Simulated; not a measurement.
Method: DFT PBE, scalar-relativistic, plane waves, PAW, and for the lanthanide a 4f-in-core norm-conserving potential. All cells share a 690 eV cutoff and Γ-centred k meshes spaced at most about 0.3 Å⁻¹ (about 0.25 or finer for metals, 2π included). No spin polarisation.

These are static total energies at zero pressure.

Two relaxed structures of Tm₂GeF₂:

1.

Space group I-4m2 (No. 119). a = 4.135 Å, b = 4.135 Å, c = 11.440 Å, α = 90.00°, β = 90.00°, γ = 90.00°
| atom | site | symmetry | x | y | z |
| --- | --- | --- | --- | --- | --- |
| Tm | 2d | -4m2 | 0.5000 | 0.0000 | 0.2500 |
| Tm | 2a | -4m2 | 0.0000 | 0.0000 | 0.0000 |
| Ge | 2c | -4m2 | 0.0000 | 0.5000 | 0.2500 |
| F | 4f | 2mm. | 0.5000 | 0.0000 | 0.4462 |

2.

Space group Immm (No. 71). a = 3.555 Å, b = 3.721 Å, c = 12.547 Å, α = 90.00°, β = 90.00°, γ = 90.00°
```tsv
atom	site	symmetry	x	y	z
Tm	4i	mm2	0.5000	0.5000	0.6289
Ge	2c	mmm	0.5000	0.5000	0.0000
F	4j	mm2	0.0000	0.5000	0.7506
```

**Question.** Which is lower in energy, and by how much?

**Answer.** They are level within the accuracy (2 meV/atom apart, with cell 2 the lower in these runs). Cell 1 has space group I-4m2 (No. 119), 19.6 Å³/atom and no gap on its mesh; cell 2 has space group Immm (No. 71), 16.6 Å³/atom and no gap. The shortest distance is 2.16 Å (Tm–F) in cell 1 and 2.34 Å (Tm–F) in cell 2. In cell 1, around Tm on its first site lie 2 F at 2.24 Å and 4 Ge at 2.92 Å; around Ge lie 4 Tm at 2.92 Å; F is surrounded by 3 Tm at 2.16–2.24 Å; 1 more site not described. In cell 2, Tm is surrounded by 4 F at 2.34–2.40 Å and 4 Ge at 3.04 Å; around Ge lie 8 Tm at 3.04 Å; F is surrounded by 4 Tm at 2.34–2.40 Å and 4 F at 2.57 Å. Origin: cell 1, invented; cell 2, invented, then shaken at random and relaxed again. The lowest form computed isn't among them: it has space group P-3m1 (No. 164), 18.5 Å³/atom and lies 5 meV/atom below the best shown.

The k mesh leaves some 4 meV/atom of noise in the energy of each metallic cell. Cells relaxed within their symmetry can be saddle points. Some types were kept out of the candidates beforehand, so the set may lack a known form.

The lanthanide is trivalent by construction, without f bands, f moments or other valences.
